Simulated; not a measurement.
Na$_{2}$Te: vibrational free energy, entropy and heat capacity

All numbers below come from an electronic-structure code, DFT PBE, scalar-relativistic, plane waves, PAW. Plane waves to 420 eV; Γ-centred k mesh 6×6×6; fixed occupations. No spin polarisation. Phonons by linear response, acoustic sum rule imposed.

Relaxed structure:
```yaml
crystal:
  lattice:
    - [0.00000, 3.66588, 3.66588]
    - [3.66588, 0.00000, 3.66588]
    - [3.66588, 3.66588, 0.00000]
  atoms:
    - { symbol: Na, position: [0.25000, 0.25000, 0.25000] }
    - { symbol: Na, position: [0.75000, 0.75000, 0.75000] }
    - { symbol: Te, position: [0.00000, 0.00000, 0.00000] }
```

It comes from a database structure that was distorted and then relaxed. Spin–orbit coupling is left out, which matters for heavy elements. The q mesh is coarse, so values between its points are rough.

Force constants from linear response on a 2×2×2 q mesh, interpolated to a fine mesh.

(1) How much zero-point energy does an atom carry?

(2) How large are the vibrational entropy and heat capacity at 300 K?

(3) Tabulate them against temperature.

Results:

(1) 21.3 meV.

(2) S = 5.09 k_B and C_V = 2.92 k_B per atom, 97 % of the Dulong–Petit value.

(3)
```
T (K)  F_vib (meV/atom)  S (k_B/atom)  C_V (k_B/atom)
  100              13.9          2.11            2.36
  200             -12.7          3.93            2.82
  300             -51.9          5.09            2.92
  400             -99.6          5.94            2.95
  500            -153.8          6.60            2.97
  600            -213.0          7.14            2.98
  700            -276.6          7.60            2.98
  800            -343.9          8.00            2.99
  900            -414.3          8.35            2.99
 1000            -487.7          8.67            2.99
```

The PBE phonon run behind this took 4.8 min of wall time on one thread of Arm Neoverse N1, with a peak memory of 0.7 GiB. The command was `dft run input.yaml --threads 1 --pin off --max-ram 2560MiB --backend cpu --events-out ev --progress --plain --runs-dir out`. The host was shared with other jobs. The program was a development build.
